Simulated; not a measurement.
**TlI: the crystal squeezed far**

The task here is to estimate one member of a computed series from the others.

Program: an electronic-structure code. Level of theory: DFT PBE, with the methods named in each step. These are calculated values, not measurements.

3 further runs of the same task are left out: 2 that didn't finish, 1 set aside as unsound or not needed. Runs told in other sessions of the task aren't counted.

## Starting point

It takes space group F-43m (No. 216, cubic). The conventional cell has a = 6.214 Å, b = 6.214 Å, c = 6.214 Å, α = 90.00°, β = 90.00°, γ = 90.00°. Tl (site symmetry -43m) is surrounded by 4 I at 2.69 Å. Around I (site symmetry -43m) lie 4 Tl at 2.69 Å.

Coordinates:

```
CELL_PARAMETERS angstrom
0.00000 3.10723 3.10723
3.10723 0.00000 3.10723
3.10723 3.10723 0.00000
ATOMIC_POSITIONS crystal
Tl 0.00000 0.00000 0.00000
I 0.25000 0.25000 0.25000
```

Whether this phase is the stable one at these pressures isn't tested.

Atoms are numbered in the order of the input: Tl1, I2.

Set-up of the first run:

Contents of input.yaml:

```yaml
crystal:
  lattice:
    - [0.0, 3.107232506, 3.107232506]
    - [3.107232506, 0.0, 3.107232506]
    - [3.107232506, 3.107232506, 0.0]
  atoms:
    - { symbol: Tl, position: [0.0, 0.0, 0.0] }
    - { symbol: I, position: [0.25, 0.25, 0.25] }
kpoints:
  mp_grid: { grid: [12, 12, 12] }
scf:
  occupations: { method: fermi_dirac, width: 0.1 }
hamiltonian:
  xc: pbe
  pseudopotentials: { kind: paw }
output:
  forces: true
  stress: true
relax:
  f_tol: 0.005
  max_steps: 40
  cell: {}
```

The run is started by

```
> dft run input.yaml --threads 1 --pin off --max-ram 2048MiB --backend cpu --events-out ev --progress --plain --runs-dir out
```

Among the steps run: Cell relaxed at zero pressure, PAW; More of the same log: cell relaxed at zero pressure; Volume scaled by 1, PAW; Volume scaled by 0.9, PAW; Volume scaled by 0.8, PAW; Volume scaled by 0.7, PAW; Volume scaled by 0.6, PAW; Volume scaled by 0.5, PAW; Volume scaled by 0.5, PAW (cutoff 800 eV); Volume scaled by 0.4, PAW; Volume scaled by 0.4, PAW (source dft).

One of the session's tables, all rows but one given; the rest of the session is left out.

```
             method  volume over the first  volume (Å³/atom)  pressure (GPa)
                PAW                      1            62.699            0.01
                PAW                    0.9            56.429            1.25
                PAW                    0.8            50.159            3.48
                PAW                    0.7                 ?               ?
                PAW                    0.6            37.619           15.38
                PAW                    0.5            31.349           31.14
                PAW                    0.4            25.080           65.74
PAW (cutoff 800 eV)                    0.5            31.349           31.13
PAW (source dft)                    0.4            25.080           65.81
```

Estimate the missing values for PAW, 0.7.

**Answer.** volume (Å³/atom): 43.889; pressure (GPa): 7.56. In the column «volume (Å³/atom)» it lies between PAW, 0.6 (37.619) and PAW, 0.8 (50.159).

Cost: 10 timed runs behind this (inputs of 2 atoms) took 14 s to 2.1 min of wall time each (median 19 s), on one thread of Arm Neoverse V1. The hosts were shared, and the program was a development build.
